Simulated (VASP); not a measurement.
# Settings for NaF: band structure

NaF, Fm-3m (no. 225), 2 atoms in the cell. SCAN; PAW potentials Na_pv, F (PBE set). VASP 6.6.1.

Wanted: band energies at the path's corners within 0.1 eV; gap on the path within 0.05 eV.

What the run is for: bands; Route: KPOINTS_OPT.

Band energies at the path's corners: the two highest filled and two next bands alone, counted from the valence top.

POSCAR:
```
NaF
1.0
    0.0000000000      2.3200000000      2.3200000000
    2.3200000000      0.0000000000      2.3200000000
    2.3200000000      2.3200000000      0.0000000000
Na F
1 1
Direct
    0.0000000000      0.0000000000      0.0000000000
    0.5000000000      0.5000000000      0.5000000000
```

The series start from Plane-wave cutoff (eV): 460; k-point mesh: 7 × 7 × 7; k points a path segment: 12; Precision mode (PREC): Accurate; Bands in all (NBANDS): 19; Aspherical gradient terms in the spheres (LASPH): yes. Each series keeps the choices made before it, and each single choice may use up half of a tolerance.

## Plane-wave cutoff (eV)

| Plane-wave cutoff (eV) | Band energies at the path's corners, largest deviation (eV) | Gap on the path (eV) | Time (s) |
|---|---|---|---|
| 320 | 0.27 | 7.188 | 55 |
| 400 | 0.05 | 7.050 | 60 |
| 460 | 0.02 | 7.026 | 63 |
| 520 | 0.01 | 7.013 | 68 |
| 640 (reference) | 0.00 | 7.017 | 162 |

Chosen: 460, the loosest value from which every tighter one stays within half of the tolerance.

## k-point mesh

| k-point mesh | Band energies at the path's corners, largest deviation (eV) | Gap on the path (eV) | Time (s) |
|---|---|---|---|
| 3 × 3 × 3 | 0.01 | 7.015 | 50 |
| 4 × 4 × 4 | 0.01 | 7.021 | 54 |
| 5 × 5 × 5 | 0.00 | 7.027 | 51 |
| 7 × 7 × 7 | 0.00 | 7.026 | 63 |
| 8 × 8 × 8 | 0.00 | 7.027 | 66 |
| 10 × 10 × 10 | 0.01 | 7.021 | 106 |
| 13 × 13 × 13 (reference) | 0.00 | 7.028 | 119 |

Chosen: 3 × 3 × 3.

## k points a path segment

| k points a path segment | Band energies at the path's corners, largest deviation (eV) | Gap on the path (eV) | Time (s) |
|---|---|---|---|
| 5 | 0.00 | 7.015 | 30 |
| 8 | 0.00 | 7.015 | 42 |
| 12 | 0.00 | 7.015 | 50 |
| 20 | 0.00 | 7.015 | 77 |
| 32 (reference) | 0.00 | 7.015 | 108 |

Chosen: 5.

## Precision mode (PREC)

| Precision mode (PREC) | Band energies at the path's corners, largest deviation (eV) | Gap on the path (eV) | Time (s) |
|---|---|---|---|
| SingleN | 0.11 | 7.115 | 24 |
| Normal | 0.02 | 7.029 | 23 |
| Accurate (reference) | 0.00 | 7.015 | 30 |

Chosen: Normal.

## Bands in all (NBANDS)

| Bands in all (NBANDS) | Band energies at the path's corners, largest deviation (eV) | Gap on the path (eV) | Time (s) |
|---|---|---|---|
| 9 | 0.01 | 7.029 | 13 |
| 10 | 0.00 | 7.029 | 15 |
| 11 | 0.00 | 7.029 | 16 |
| 13 | 0.00 | 7.029 | 18 |
| 19 | 0.00 | 7.029 | 23 |
| 29 (reference) | 0.00 | 7.029 | 32 |

Chosen: 9.

## Aspherical gradient terms in the spheres (LASPH)

| Aspherical gradient terms in the spheres (LASPH) | Band energies at the path's corners, largest deviation (eV) | Gap on the path (eV) | Time (s) |
|---|---|---|---|
| yes | 0.00 | 7.029 | 13 |
| no | 0.00 | 7.029 | 10 |

Chosen: yes; no other choice that stays within half of the tolerance saves 30 % of the time.

## All choices together

| Input | Band energies at the path's corners, largest deviation (eV) | Gap on the path (eV) | Time (s) |
|---|---|---|---|
| the program's defaults (naive) | 0.09 | 7.080 | 13 |
| chosen settings | 0.04 | 7.029 | 13 |
| reference settings throughout | 0.00 | 7.017 | 723 |

The tolerance is met.

## The input

INCAR:
```
SYSTEM = NaF
ALGO = Normal
EDIFF = 1E-6
EFERMI = MIDGAP
ENCUT = 460
GGA_COMPAT = .FALSE.
ISMEAR = 0
LASPH = .TRUE.
LCHARG = .FALSE.
LMIXTAU = .TRUE.
LREAL = .FALSE.
LWAVE = .FALSE.
METAGGA = SCAN
NBANDS = 9
NELM = 120
PREC = Normal
SIGMA = 0.03
```

KPOINTS:
```
Automatic mesh
0
Gamma
  3 3 3
  0 0 0
```

KPOINTS_OPT:
```
path GXWKGLUWLK,UX
5
line-mode
reciprocal
 0.0000000000  0.0000000000  0.0000000000  G
 0.5000000000  0.0000000000  0.5000000000  X

 0.5000000000  0.0000000000  0.5000000000  X
 0.5000000000  0.2500000000  0.7500000000  W

 0.5000000000  0.2500000000  0.7500000000  W
 0.3750000000  0.3750000000  0.7500000000  K

 0.3750000000  0.3750000000  0.7500000000  K
 0.0000000000  0.0000000000  0.0000000000  G

 0.0000000000  0.0000000000  0.0000000000  G
 0.5000000000  0.5000000000  0.5000000000  L

 0.5000000000  0.5000000000  0.5000000000  L
 0.6250000000  0.2500000000  0.6250000000  U

 0.6250000000  0.2500000000  0.6250000000  U
 0.5000000000  0.2500000000  0.7500000000  W

 0.5000000000  0.2500000000  0.7500000000  W
 0.5000000000  0.5000000000  0.5000000000  L

 0.5000000000  0.5000000000  0.5000000000  L
 0.3750000000  0.3750000000  0.7500000000  K

 0.6250000000  0.2500000000  0.6250000000  U
 0.5000000000  0.0000000000  0.5000000000  X
```

Commands:
```
cat potpaw_PBE.64/Na_pv/POTCAR potpaw_PBE.64/F/POTCAR > POTCAR
mpirun -np 1 vasp_std > vasp.out
```

Limits: SCAN gaps are mostly well below measured ones; 5 points a segment give these numbers, but are too few to draw the bands.

The chosen input took VASP 6.6.1 13 s on 1 core (Intel Xeon Platinum 8375C @ 2.90GHz (Ice Lake)), a shared host.

## An input that fails: cutoff far too low

It runs to its end, but against the unchanged starting input it is off by 1.78 eV in the band energies at the path's corners, 0.793 eV in the gap on the path.

Changes against the starting input:
```
- NELM = 120
- ENCUT = 460
+ NELM = 91
+ ENCUT = 180
```
